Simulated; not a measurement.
# Thickness series of a Zr/GaN/Hf junction, part 3 of 6

Wanted: T(E), the conductance and its decay constant for Zr/GaN/Hf. The lower electrode is Zr hcp(0001), the upper one Hf hcp(0001); the barrier is GaN wurtzite(0001) (whole bilayers). In the first transport cell, after relaxation, the nearest pair of electrode and barrier is Zr–N at 2.12 Å, along the normal, at the lower face and Hf–Ga at 3.00 Å, at a slant, at the upper one. All share a net of side 3.22 Å, which strains the lower electrode by -0.3 %, the upper one by +0.6 % and the barrier by +0.0 %, against typed lattice constants near PBE's. The first steps treat the bulk electrodes alone.

PBE DFT, plane waves, PAW files (the session's first sound run).

So far. Step 4 (Relaxing the interfaces): The largest force component on a free atom ends at 0.021 eV/Å. At one or more of this run's solves the program warned of density in the dipole ramp over its bound, where dipole, forces and levels can be off.

## 5. Transmission over a wide range of energy

This step: PBE DFT, plane waves, PAW files; ballistic transmission by layer matching between semi-infinite leads.

System of this step: Zr/GaN/Hf. The cell holds 30 atoms: 11 Zr, 4 N, 4 Ga and 11 Hf. Its edges and angles: a = 3.220 Å, b = 3.220 Å, c = 78.370 Å, α = 90.0°, β = 90.0°, γ = 120.0°. Regions: left electrode, 11 atoms (11 Zr); barrier, 8 atoms (4 N and 4 Ga); right electrode, 11 atoms (11 Hf). Vacuum lies along c.

The relaxed core is set between ideal electrode layers (this cell holds 8 atomic planes between the electrodes; where that differs from the relaxed slab, whole periods were copied in or cut out without a new relaxation), which the solver continues as semi-infinite leads. A wide energy window on a coarse mesh (12×12) shows where the Fermi level lies against the barrier's bands; the projected density of states shows how far the metals' states reach in.

File input.yaml:

```yaml
crystal:
  lattice:
    - [3.22, 0.0, 0.0]
    - [-1.61, 2.7886018002, 0.0]
    - [0.0, 0.0, 78.3700477507]
  atoms:
    - { symbol: Zr, position: [0.33333333, 0.66666667, 0.0893198384] }
    - { symbol: Zr, position: [0.0, 0.0, 0.1224406668] }
    - { symbol: Zr, position: [0.33333333, 0.66666667, 0.1555614952] }
    - { symbol: Zr, position: [0.0, 0.0, 0.1886823236] }
    - { symbol: Zr, position: [0.33333333, 0.66666667, 0.221803152] }
    - { symbol: Zr, position: [0.0, 0.0, 0.2549239804] }
    - { symbol: Zr, position: [0.33333333, 0.66666667, 0.2880448089] }
    - { symbol: Zr, position: [0.0, 0.0, 0.3211656373] }
    - { symbol: Zr, position: [0.33333333, 0.66666667, 0.3542864657] }
    - { symbol: Zr, position: [0.0, 0.0, 0.3874072941] }
    - { symbol: Zr, position: [0.33333333, 0.66666667, 0.4223197528] }
    - { symbol: "N", position: [0.33333333, 0.66666667, 0.4493309837] }
    - { symbol: Ga, position: [0.66666667, 0.33333333, 0.4576786491] }
    - { symbol: "N", position: [0.66666667, 0.33333333, 0.4827011779] }
    - { symbol: Ga, position: [0.33333333, 0.66666667, 0.4912027894] }
    - { symbol: "N", position: [0.33333333, 0.66666667, 0.5161887768] }
    - { symbol: Ga, position: [0.66666667, 0.33333333, 0.524706963] }
    - { symbol: "N", position: [0.66666667, 0.33333333, 0.5496730797] }
    - { symbol: Ga, position: [0.33333333, 0.66666667, 0.5589002481] }
    - { symbol: Hf, position: [0.66666667, 0.33333333, 0.5889748966] }
    - { symbol: Hf, position: [0.33333333, 0.66666667, 0.6203246537] }
    - { symbol: Hf, position: [0.66666667, 0.33333333, 0.6525863768] }
    - { symbol: Hf, position: [0.33333333, 0.66666667, 0.6848480999] }
    - { symbol: Hf, position: [0.66666667, 0.33333333, 0.717109823] }
    - { symbol: Hf, position: [0.33333333, 0.66666667, 0.7493715461] }
    - { symbol: Hf, position: [0.66666667, 0.33333333, 0.7816332692] }
    - { symbol: Hf, position: [0.33333333, 0.66666667, 0.8138949923] }
    - { symbol: Hf, position: [0.66666667, 0.33333333, 0.8461567154] }
    - { symbol: Hf, position: [0.33333333, 0.66666667, 0.8784184385] }
    - { symbol: Hf, position: [0.66666667, 0.33333333, 0.9106801616] }
kpoints:
  mp_grid: { grid: [12, 12, 1] }
scf:
  occupations: { method: fermi_dirac, width: 0.1 }
  max_iter: 150
hamiltonian:
  xc: pbe
output:
  transmission:
    kmesh: [12, 12]
    e_range: [-3, 3]
    de: 0.1
    leads: [[4, 6], [24, 26]]
  dos: { projected: true, e_range: [-6, 5], de: 0.05 }
  write_potential: true
  write_density: true
  volumetric_format: npy
  elf: true
```

Command:

```
> dft run input.yaml --threads 4 --pin off --max-ram 12288MiB --backend cpu --events-out ev --progress --plain --runs-dir out
```

Numbers of over 12 decimals in the logs are rounded to 6 here.

What it wrote:

```text
[...]
Crystal: 30 atoms, lattice volume = 703.708 Å³
Basis set: ecut = 420 eV, 13977 PW (Γ)
Bands: 294, of which v1, the nominal top of the filled ones, is band 245 counted from 1 (244 counted from 0)
Symmetry: 6 space group operations
[...]
k-points: 19 of 144 (time reversal used)
[...]
SCF iter   1: F=—  HF=-235628.477406 eV  |F-HF|=—  |Δ(HF+E_count)|=         —  Δρ=1.62e-2  dr2=1.57e3  ethr=1.77e-3  ⟨swp⟩=5.5  Hψ=18784  notcnv=0  defer=44
[...]
SCF iter  11: F=-235626.937471 eV  HF=-235626.937471 eV  |F-HF|=1.95e-8  |Δ(HF+E_count)|=   4.12e-8  Δρ=1.25e-6  dr2=4.25e-8  ethr=2.04e-11  ⟨swp⟩=14.6  Hψ=19683  notcnv=0
SCF 1 converged in 11 iterations: F = -235626.937471 eV  dr2 = 4.25e-8
[...]
transmission: 146 of 1444 steps passed
transmission: 290 of 1444 steps passed
[...]
transmission: 1444 of 1444 steps passed
WARN: The output density's exchange-correlation potential varies sharply where the density is thin. Do not read a vacuum level from v_tot or v_xc, or from such a field of the output density. On a cell that repeats whose density bears no net charge and no dipole along the vacuum's axis use v_es (v_loc + v_h of the components); under efield.dipole_correction with no amplitude use v_es + v_field, which holds any externa [...]
SCF converged after 11 iterations
Free energy (F): -235626.937471 eV
[...]
Internal energy: -235626.128656 eV  (E = F + TS)
E sigma→0 (E₀):  -235626.533063 eV
Entropy (-TS):   -0.808815 eV (-26.961 meV/atom)
Fermi energy:    12.875262 eV
[...]
--- Band table (eV; the first three rows and the last of 19) ---
  k-point 0: bands = [... 241 lower, 13.6470, 13.6470, 13.6641, 13.7051, 13.7051, 13.7173, 13.7273, 13.7273, ... 45 higher]
  k-point 1: bands = [... 241 lower, 13.4589, 13.4838, 13.5248, 13.5594, 13.5655, 13.5915, 13.6141, 13.6446, ... 45 higher]
  k-point 2: bands = [... 241 lower, 12.9560, 12.9689, 13.0317, 13.0860, 13.1414, 13.1867, 13.2140, 13.3954, ... 45 higher]
  k-point 18: bands = [... 241 lower, 11.8735, 12.1441, 12.5884, 12.6996, 12.7236, 12.7811, 12.8309, 12.8329, ... 45 higher]
--- Transmission ---
  basis      : 85 plane waves across, 76 finite elements along
  points     : 19, standing for a mesh of 12 x 12
  energies   : 61 from -3.000000 to 3.000000 eV about the Fermi level, 0.100000 eV apart; the leads are filled to 0.000000 eV, and channels, transmission and decay are at 0.000000 eV
  crystal 0  : Zr2, at the sites [4, 6], period 5.1914 Å, over 25.96 Å; its Hamiltonian steps by up to 67.7 meV: too much for a lead, lay more layers or, if its atoms are ordered, name the step of that order
    offset         : up to 0.0000 Å between an atom of the period and one for which it stands
    channels       : 7.916667e-1 a spin
    conductance    : none, the energies end too early or step too widely for 300 K: set another output.transmission.e_range or a lower de, or, where they end at an eighth of basis.ecutwfc, a higher one
    slowest decay  : 0.0498 /Å at (0.1667, 0.1667)
  crystal 1  : Hf2, at the sites [24, 26], period 5.0567 Å, over 25.28 Å; its Hamiltonian steps by up to 10.2 meV
[...]
channels       : 7.083333e-1 a spin
[...]
slowest decay  : 0.1082 /Å at (0.1667, 0.0833)
  junction   : crystal 0 to crystal 1, 19.38 to 55.63 Å
    transmission   : 2.825758e-3 a spin
[...]
```

The job ended after 7.8 min (4 threads of Arm Neoverse V1, shared host; peak memory 6.6 GiB; 31 min of CPU time).

This step gave:

- free energy: -235626.9375 eV
- Fermi energy: 12.88 eV
- level to which the leads are filled: 0 eV from the Fermi level
- transmission at the Fermi level (a spin, zone mean): 0.002826
- channels of the lower lead: 0.7917
- channels of the upper lead: 0.7083
- potential step in the lower lead: 67.7 meV
- potential step in the upper lead: 10.2 meV

One spin. The transmission, zone mean by energy, zero at the Fermi level:

```csv
energy (eV),"transmission, zone mean"
-3.00,0.233
-2.80,0.189
-2.70,0.192
-2.50,0.122
-2.40,0.0204
-2.20,0.00418
-2.00,0.00191
-1.90,0.00201
-1.70,0.00331
-1.50,0.0103
-1.40,0.00971
-1.20,0.00394
-1.10,0.00272
-0.90,0.00280
-0.70,0.00265
-0.60,0.00401
-0.40,0.0101
-0.20,0.00951
-0.10,0.00543
0.00,0.00283
0.10,0.00164
0.20,8.3e-4
0.40,9.2e-4
0.60,0.00294
0.70,0.00183
0.90,0.00233
1.10,0.00411
1.20,0.00256
1.40,0.00375
1.50,2.3e-4
1.70,2.4e-4
1.90,1.6e-4
2.00,2.4e-4
2.20,0.00222
2.40,0.00200
2.50,0.00225
2.70,0.0189
2.80,0.0112
3.00,0.0121
```

One spin. The open channels, zone mean by energy, zero at the Fermi level:

```csv
energy (eV),lower lead,upper lead
-3.00,0.542,0.854
-2.70,0.792,0.771
-2.40,0.875,0.708
-2.10,0.729,0.562
-1.90,0.785,0.410
-1.60,0.576,0.576
-1.30,0.896,1.02
-1.00,1.27,1.52
-0.70,1.44,1.21
-0.40,0.646,0.417
-0.10,0.625,0.569
0.00,0.792,0.708
0.10,1,0.75
0.40,1.10,0.931
0.70,1.24,1.42
1.00,1.31,1.37
1.30,1.31,0.979
1.60,1.23,1.35
1.90,1.03,1.16
2.10,1.12,1.03
2.40,1.17,0.993
2.70,1.17,1.17
3.00,1.09,1.09
```

Transmission over k1 and k2. At 0.0000 eV from the Fermi level; zeros and values more than six decades under the largest are shown at that floor.

log10 of the mean of each cell; the least values stand at a floor. Values, 12 rows by 12 columns:
```
-7.5 -7.5 -7.5 -7.5 -7.5 -7.5 -7.5 -7.5 -3.1 -3.8 -3.8 -3.1
-4.8 -7.5 -7.5 -7.5 -7.5 -7.5 -7.5 -7.5 -4.8 -3.8 -5.2 -3.8
-3.2 -7.5 -7.5 -7.5 -7.5 -7.5 -7.5 -7.5 -7.5 -3.2 -3.8 -3.8
-4.8 -7.5 -7.5 -7.5 -2.2 -1.6 -2.2 -7.5 -7.5 -7.5 -4.8 -3.1
-7.5 -7.5 -7.5 -7.5 -1.6 -1.5 -1.5 -1.6 -7.5 -7.5 -7.5 -7.5
-7.5 -7.5 -7.5 -7.5 -2.2 -1.5 -3.4 -1.5 -2.2 -7.5 -7.5 -7.5
-7.5 -7.5 -7.5 -7.5 -7.5 -1.6 -1.5 -1.5 -1.6 -7.5 -7.5 -7.5
-4.8 -3.1 -4.8 -7.5 -7.5 -7.5 -2.2 -1.6 -2.2 -7.5 -7.5 -7.5
-3.2 -3.8 -3.8 -3.2 -7.5 -7.5 -7.5 -7.5 -7.5 -7.5 -7.5 -7.5
-4.8 -3.8 -5.2 -3.8 -4.8 -7.5 -7.5 -7.5 -7.5 -7.5 -7.5 -7.5
-7.5 -3.1 -3.8 -3.8 -3.1 -7.5 -7.5 -7.5 -7.5 -7.5 -7.5 -7.5
-7.5 -7.5 -4.8 -3.2 -4.8 -7.5 -7.5 -7.5 -4.8 -3.2 -4.8 -7.5
```
Columns: k1 (b1) from -0.5 to 0.417; rows upwards: k2 (b2) from -0.5 to 0.417.

Open channels of the lower lead over k1 and k2. At 0.0000 eV from the Fermi level.

Values, 12 rows by 12 columns:
```
0.00 0.00 0.00 0.00 0.00 0.00 0.00 0.00 2.00 2.00 2.00 2.00
2.00 0.00 0.00 0.00 0.00 0.00 0.00 0.00 2.00 2.00 2.00 2.00
2.00 0.00 0.00 0.00 0.00 0.00 0.00 0.00 0.00 2.00 2.00 2.00
2.00 0.00 0.00 0.00 2.00 2.00 2.00 0.00 0.00 0.00 2.00 2.00
0.00 0.00 0.00 0.00 2.00 2.00 2.00 2.00 0.00 0.00 0.00 0.00
0.00 0.00 0.00 0.00 2.00 2.00 2.00 2.00 2.00 0.00 0.00 0.00
0.00 0.00 0.00 0.00 0.00 2.00 2.00 2.00 2.00 0.00 0.00 0.00
2.00 2.00 2.00 0.00 0.00 0.00 2.00 2.00 2.00 0.00 0.00 0.00
2.00 2.00 2.00 2.00 0.00 0.00 0.00 0.00 0.00 0.00 0.00 0.00
2.00 2.00 2.00 2.00 2.00 0.00 0.00 0.00 0.00 0.00 0.00 0.00
0.00 2.00 2.00 2.00 2.00 0.00 0.00 0.00 0.00 0.00 0.00 0.00
0.00 0.00 2.00 2.00 2.00 0.00 0.00 0.00 2.00 2.00 2.00 0.00
```
Columns: k1 (b1) from -0.5 to 0.417; rows upwards: k2 (b2) from -0.5 to 0.417.

Open channels of the upper lead over k1 and k2. At 0.0000 eV from the Fermi level.

Ten even steps from '_' (0.00) to '@' (2.00):
```
________________@@@@@@@@
@@______________@@@@@@@@
@@________________@@@@@@
@@______++++++______@@@@
________++@@@@++________
________++@@@@@@++______
__________++@@@@++______
@@@@@@______++++++______
@@@@@@@@________________
@@@@@@@@@@______________
__@@@@@@@@______________
____@@@@@@______@@@@@@__
```
Columns: k1 (b1) from -0.5 to 0.417; rows upwards: k2 (b2) from -0.5 to 0.417.

Projected DOS an atom over height of the atomic layer and energy from the Fermi level. Layers: Zr Zr Zr Zr Zr Zr Zr Zr Zr Zr Zr N Ga N Ga N Ga N Ga Hf Hf Hf Hf Hf Hf Hf Hf Hf Hf Hf; projections on atoms miss part of the total, and the computed bands can run out at the top of the range; a column is the mean of 2 neighbouring layers, the last of those left over.

Ten even steps from '_' (0.00 states/eV) to '@' (1.81 states/eV), each cell a mean:
```
++::::::::::....__..........--
==::::::::::______::::::::::==
++----------____..----::::::++
**========::______--++++++++**
##%%%%%%%%::______::##%%%%##++
%%@@@@@@@@++______==%%%%##%%%%
@@%%@@@@@@++______==%%@@@@%%%%
@@%%%%%%##==______::++++++**##
##------==::______::--------##
%%%%@@@@@@--______==########**
%%######**--______--**######%%
==++++++==::____..==++++++====
########%%--....::::--======--
**********==::------++========
--++++++==--------::==--------
..........======--..--==--==--
..........======--..::::::::::
__________--::::::....::::::..
__________--::::::............
__________::......__........__
__________::--::::____________
__________......______________
```
Columns: height of the atomic layer (Å) from 8.3 to 70.1 (not evenly spaced); rows upwards: energy from the Fermi level (eV) from -6 to 3.4.

ELF in the ca plane at fractional y = 0.667, with atoms of Zr and N and Ga and Hf within 0.2 Å of it. It is the smooth field of the valence electrons, not physical close to the nuclei.

Values, 5 rows by 16 columns, each cell a mean:
```
0.41 0.55 0.12 0.16 0.20 0.31 0.59 0.23 0.18 0.29 0.26 0.32 0.31 0.24 0.29 0.26
0.31 0.40 0.17 0.42 0.30 0.23 0.44 0.25 0.27 0.21 0.26 0.25 0.23 0.25 0.22 0.25
0.13 0.13 0.27 0.69 0.61 0.10 0.17 0.18 0.55 0.41 0.38 0.64 0.56 0.39 0.48 0.37
0.11 0.11 0.27 0.57 0.62 0.09 0.13 0.15 0.60 0.55 0.42 0.72 0.65 0.45 0.65 0.42
0.21 0.26 0.23 0.63 0.44 0.16 0.30 0.25 0.38 0.20 0.29 0.35 0.31 0.28 0.22 0.28
```
Columns run along c (16.0 Å, from fractional 0.47 to 0.68 of the cell), rows up along a (3.2 Å). Atoms in or near the plane, at fractional coordinates: Ga at (0.49, 0.33), N at (0.52, 0.33), Ga at (0.56, 0.33), Hf at (0.62, 0.33).

Valence density in the ca plane at fractional y = 0.667, with atoms of Zr and N and Ga and Hf within 0.2 Å of it. It is the smooth field of the valence electrons, not physical close to the nuclei.

Ten steps, logarithmic in the rise over the least value, from '0' (0 e/Å³) to '9' (25 e/Å³), each cell a mean:
```
00000012221000000000001110011110000011100011
00000012221000000000001110011110000011100011
22110001110000122100111110001111000111100011
45421000100001355311333210001344212343100001
55531000000013555533455310002698423554200013
65541000000013555533455310002699424554200013
55421000100002455422344210001355212443100002
22210001110000122100122110001121001122100011
```
Columns run along c (16.0 Å, from fractional 0.35 to 0.56 of the cell), rows up along a (3.2 Å). Atoms in or near the plane, at fractional coordinates: Zr at (0.35, 0.33), Zr at (0.42, 0.33), N at (0.45, 0.33), Ga at (0.49, 0.33), N at (0.52, 0.33).

Electrostatic potential energy in the ca plane at fractional y = 0.667, with atoms of Zr and N and Ga and Hf within 0.2 Å of it. With pseudopotentials it is smooth inside the atoms' cores, unlike the true potential.

Values in eV, 5 rows by 16 columns, each cell a mean:
```
 11  13   4   1  14  11  12  13   4  12  13  13  14   6   9  14
  2  11   7   6  13   3   7  13   7  13  11   8  14   9  11  13
-44   0  13  13   9 -37 -17  -9  -3  14  -1  -8   0 -12  14   7
-53  -4  14  14   7 -46 -25 -21 -12  14  -3  -9  -9 -26  15   4
-13   8  10   9  11 -10   0   9   8  13   7   1  11   7  13  12
```
Columns run along c (16.0 Å, from fractional 0.35 to 0.56 of the cell; values clipped at the 3rd and 97th percentile), rows up along a (3.2 Å). Atoms in or near the plane, at fractional coordinates: Zr at (0.35, 0.33), Zr at (0.42, 0.33), N at (0.45, 0.33), Ga at (0.49, 0.33), N at (0.52, 0.33).

At the Fermi level the transmission is 0.0028, as a zone mean for one spin on this coarse mesh. At the Fermi level the layers of this cell's barrier hold from 0.0057 to 0.13 states an eV and atom. In the worse lead the potential repeats within 68 meV, which the program flags as too much for a lead, so G carries that doubt.

(Continued in part 4 of 6.)

[Logs are printed without paths, hosts, clocks, repeated set-up lines and the standing remarks that a program may print on its own settings, such as how far it seeks lower states.]

[Hosts, paths, dates, database ids (printed as entryN), source tags and the programs' standing remarks are cut or masked in the printed files.]
